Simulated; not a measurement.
**BaSnPH single point**

The input, for the program (plane waves, PAW):

```yaml
crystal:
  lattice:
    - [4.621221, 0.0, 0.0]
    - [-2.31061, 4.002095, 0.0]
    - [0.0, 0.0, 5.370307]
  atoms:
    - { symbol: Ba, position: [0.0, 0.0, 0.0] }
    - { symbol: P, position: [0.6667, 0.3333, 0.5509] }
    - { symbol: H, position: [0.6667, 0.3333, 0.8737] }
    - { symbol: Sn, position: [0.3333, 0.6667, 0.4424] }
  symmetry: { tolerance: 0.0003 }
kpoints:
  mp_grid: { grid: [8, 8, 6], shift: [0, 0, 0] }
  band_path:
    path:
      - [0.0, 0.0, 0.0]
      - [0.5, 7.0e-08, 0.0]
      - [0.33333333, 0.3333334, 0.0]
      - [0.0, 0.0, 0.0]
      - [0.0, 0.0, 0.5]
      - [0.5, 7.0e-08, 0.5]
      - [0.33333333, 0.3333334, 0.5]
      - [0.0, 0.0, 0.5]
      - [0.5, 7.0e-08, 0.5]
      - [0.5, 7.0e-08, 0.0]
      - [0.33333333, 0.3333334, 0.5]
    npoints: 6
magnetization:
  spin_polarized: false
scf:
  occupations: { method: fermi_dirac, width: 0.0492 }
  lower_state_search: "off"
  max_iter: 200
hamiltonian:
  pseudopotentials: { kind: paw }
  xc: r2scan
basis:
  ecutwfc: 500
  fft_grid_basis: typed
output:
  forces: true
  stress: true
  eigenvalues: true
  bader: true
  populations: true
  elf: true
  write_potential: true
  volumetric_format: npy
  dos:
    e_range: [-12, 8]
    de: 0.05
    projected: { site_lists: { Ba: [Ba], H: [H], P: [P], Sn: [Sn] } }
checkpoint:
  read: saved_state
```

The run starts from an earlier solution of this cell. 

Parts of the output:

```
SCF iter   1: F=-12779.3579 eV  Δρ=1.07e-3  dr2=3.70e-3  dr2_τ=1.92e-4
SCF iter   2: F=-12779.3586 eV  Δρ=7.25e-4  dr2=1.92e-3  dr2_τ=2.81e-5
SCF iter   3: F=-12779.3592 eV  Δρ=2.33e-4  dr2=1.75e-4  dr2_τ=3.00e-6
SCF iter   4: F=-12779.3593 eV  Δρ=8.12e-5  dr2=1.23e-5  dr2_τ=3.29e-7
SCF iter   5: F=-12779.3593 eV  Δρ=2.12e-5  dr2=7.17e-7  dr2_τ=1.52e-8
SCF iter   6: F=-12779.3593 eV  Δρ=7.11e-6  dr2=8.76e-8  dr2_τ=1.36e-9
Free energy (F): -12779.3593 eV
Harris-Foulkes:  -12779.3593 eV  (|F-HF|=2.61e-8)
Internal energy: -12779.3509 eV  (E = F + TS)
E sigma→0 (E₀):  -12779.3551 eV
Entropy (-TS):   -0.0083 eV (-2.085 meV/atom)
Fermi energy:    8.5110 eV
--- Per-component energies (eV) ---
  E_band       = -176.7767
  E_kinetic    = 436.3057
  E_local      = -1522.4084  (includes V_loc(G=0)·N_el)
  E_nonlocal   = 57.3216
  E_hartree    = 785.0041
  E_xc         = -598.5830
  E_vxc        = -328.9418  (∫ρ·V_xc dr)
  E_paw        = -9986.3186  (= ΣΔE_a)
  E_vpaw       = -406.5361  (= ΣTr[D̂ρ^β])
  E_aug_tail   = -0.0004  (compensation charges beyond the density's cutoff)
  E_vtau       = 17.4726  (kinetic-family band-sum trace: ∫τ·v_τ [+ j·A + Jᵃ·Aᵃ] dr)
  E_ewald      = -1951.3868
  E_core_change = 0.7149  (= ΣΔE_core)
  E_smearing   = -0.0083  (= −TS)
--- Forces (eV/Å), atoms counted from 1 ---
  atom   1  Ba     0.0000     0.0000    -0.6903
  atom   2  P      0.0000     0.0000     0.3579
  atom   3  H      0.0000     0.0000    -0.6435
  atom   4  Sn     0.0000     0.0000     0.9760
--- Stress (GPa, compression-positive) ---
        1.7726       0.0000       0.0000
        0.0000       1.7726       0.0000
        0.0000       0.0000      -4.9154
  P = ⅓ Tr σ = -0.4568 GPa (-4.568 kbar)
--- Löwdin populations: 4 sites ---
  site symbol       q [e]
     0     Ba      8.3110
     1      P      5.3643
     2      H      1.2907
     3     Sn     14.5635
  spilling = 0.0157 (of n_electrons = 30.0000)
--- Bader charges: 4 sites ---
  site symbol  charge [e]  shift [e]
     0     Ba      1.2928     0.0000
     1      P     -0.7216     0.0003
     2      H     -0.4305     0.0006
     3     Sn     -0.1406     0.0004
```

Absolute energies hang on the potentials; compare differences alone.

Origin: a known structure type with other elements, at an estimated volume, so it need not be a known compound.

Cost: the run behind this (4 atoms in its input) took 1.7 min of wall time on one thread (processor not recorded). The program was a development build.
